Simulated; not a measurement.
Level of theory: DFT PBE, scalar-relativistic, plane waves, PAW. Cutoff 420 eV, Γ-centred meshes of about 0.25 Å⁻¹ or finer for metals and 0.3 Å⁻¹ for insulators (2π included), Gaussian smearing. No spin polarisation.

These are static total energies at zero pressure.

Compare these two cells of Sn2H3Br, each relaxed at this level.

1.

```
CELL_PARAMETERS angstrom
5.26225 0.00000 0.00000
-2.63112 4.55724 0.00000
0.00000 0.00000 5.40003
ATOMIC_POSITIONS crystal
Sn 0.66667 0.33333 0.76889
Sn 0.33333 0.66667 0.23111
H 0.50000 0.00000 0.00000
H 0.50000 0.50000 0.00000
H 0.00000 0.50000 0.00000
Br 0.00000 0.00000 0.50000
```

2.

```
CELL_PARAMETERS angstrom
3.50481 0.00000 0.00000
0.00000 4.02261 0.00000
0.00000 0.00000 11.04599
ATOMIC_POSITIONS crystal
Sn 0.50000 0.00000 0.23852
Sn 0.00000 0.00000 0.47863
H 0.00000 0.50000 0.96628
H 0.00000 0.50000 0.89828
H 0.50000 0.50000 0.30227
Br 0.50000 0.50000 0.61602
```

**Question.** Which is lower in energy, and by how much?

**Answer.** Cell 1 is lower, by 86 meV/atom. Cell 1 has space group P-3m1 (No. 164), 21.6 Å³/atom and a gap of 0.84 eV on its mesh; cell 2 has space group Pmm2 (No. 25), 26.0 Å³/atom and no gap. Counting Br or H atoms around Sn (for each partner element, those within 1.25 times its shortest distance or 1.15 times the sum of covalent radii, where it is the nearest in units of that sum or under 1.3; a slash parts the counts of unlike sites), cell 1 has Sn 3 and cell 2 has Sn 2/4. Cell 2 holds H–H pairs as short as in free H₂ molecules (shortest 0.75 Å); in cell 1 the shortest H–H distance is 2.63 Å. In cell 1, Sn has 3 H at 1.97 Å and 3 Br at 3.37 Å; H has 2 Sn at 1.97 Å, 4 H at 2.63 Å and 4 Br at 3.77 Å; around Br lie 6 Sn at 3.37 Å and 12 H at 3.77 Å. In cell 2, Sn on its first site has 2 H at 2.13 Å and 2 Sn at 3.18 Å; around H on its first site lies 1 H at 0.75 Å; Br is surrounded by 4 Sn at 3.07 Å, 3 H at 3.47–3.58 Å and 2 Br at 3.50 Å; 3 more sites not described. Both come from trial cells of a structure search, whose lowest cell (P3m1, 31.5 Å³/atom) lies 91 meV/atom below the lower of the two.

Weakly bound directions are ill-defined at this level, which has no dispersion term (P-3m1, Pmm2), and this can change margins and order among such cells. Kohn–Sham gaps at this level usually fall short of measured ones. With hydrogen, zero-point motion can shift such differences by 10 meV/atom or more. With atoms moved at random, cell 1 came back. Cell 2 had no clear such test and can be a saddle point. Some types were kept out of the candidates beforehand, so the set may lack a known form.

Time and hardware: 3 of the runs behind this (PBE cell relaxation; inputs of 6 atoms) took 38 s to 2 min of wall time each, on one thread of Intel Xeon at 2.5 GHz (Skylake/Cascade Lake). Launch command: `dft run input.yaml --threads 1 --pin off --max-ram 2560MiB --backend cpu --events-out ev --progress --plain --runs-dir out`. The hosts were shared, and the program was a development build.
